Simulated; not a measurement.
BeSe in the zincblende structure, relaxed with r2SCAN: space group F-43m (No. 216), cubic; conventional cell a = 5.162 Å, 17.19 Å³ an atom. Around Be lie 4 Se at 2.24 Å; around Se lie 4 Be at 2.24 Å. It was then strained (epitaxial in the plane normal to [111]), atoms relaxed again within the symmetry left. Unstrained, HSE06 gives 3.489 eV (Γ → X, 6×6×6 mesh), and the band edges keep their places in every row. The normal direction was relaxed to zero stress. Only one sign of strain is shown, since it lowers the symmetry, and equivalent edge states can then move with another slope on the other side. Stress is positive in compression. Spin-unpolarised throughout; all numbers are computed.

Axes as in this cell:
```
Be Se
1.0
     0.00000    2.58104    2.58104
     2.58104    0.00000    2.58104
     2.58104    2.58104    0.00000
Be Se
1 1
Direct
  0.00000 0.00000 0.00000
  0.25000 0.25000 0.25000
```

| strain (%) | ε | ΔE_g, HSE06 (eV) | Δin-plane stress (σ_xx − σ_xy), r2SCAN (GPa) | Δ(G0W0@PBE gap on 6×6×6) |
| --- | --- | --- | --- | --- |
| +0.5 | +0.0050 | -0.016 | -0.95 | -0.016 |
| +1.0 | +0.0100 | -0.032 | -1.86 | -0.032 |
| +3.0 | +0.0300 | -0.080 | -5.13 | -0.082 |
| +4.0 | +0.0400 | -0.100 | -6.54 | -0.105 |

Task: Fit ΔE_g = a x + b x² to these rows by least squares, with x = ε.

Result: The normal equations take Σx² = 2.625e-03, Σx³ = 9.213e-05, Σx⁴ = 3.381e-06, ΣxΔE = -6.800e-03 and Σx²ΔE = -2.356e-04, and give a = -3.32 eV, b = +20.7 eV; the largest residual is 0.001 eV.

Task: Fit the change of in-plane stress (σ_xx − σ_xy) in the same way.

Result: Δin-plane stress (σ_xx − σ_xy) = -193.5 x + (751) x² GPa. The slope, 194 GPa, is the biaxial modulus of the film.

Task: Predict the withheld row at +2.0 % (x = +0.0200).

Result: ΔE_g ≈ -3.32 × (+0.0200) + (20.7) × (+0.0200)² = -0.058 eV, and Δin-plane stress (σ_xx − σ_xy) ≈ -3.57 GPa. The runs give -0.057 eV and -3.57 GPa, off by +0.001 eV and 0.00 GPa.

Task: Fit the last column too (unstrained value 3.818 eV), and predict it for the withheld row.

Result: Δ = -3.25 x + (16.1) x² eV, which gives -0.059 eV at x = +0.0200; the run gives -0.058 eV. Its slope is 0.98 of HSE06's. G0W0 here is at a finite number of bands, screening cutoff and k mesh, not at the basis limit.

The runs are scalar-relativistic, without spin-orbit coupling.

The meshes of the hybrids are coarse, so their gaps aren't converged to the digits shown.

Run times: 18 timed runs behind this (inputs of 2 atoms) took 1.2 s to 1.9 min of wall time each (median 13 s), on 2 threads of AMD EPYC 7R13 (Zen 3) or Arm Neoverse N1 (where recorded), plus one NVIDIA H100 GPU for 8 of the runs. Of these: r2SCAN single point (6 runs), 1.2 to 4.3 s each on 2 threads; HSE06 single point (6 runs), 15 to 67 s each on 2 threads, plus one NVIDIA H100 GPU for 4 of the runs. Launch command of the longest: `dft run input.yaml --threads 2 --pin off --max-ram 2211MiB --backend cpu --events-out ev --progress --plain --runs-dir out`. This isn't a like-for-like benchmark. Some hosts were shared with other jobs. The program was a development build.
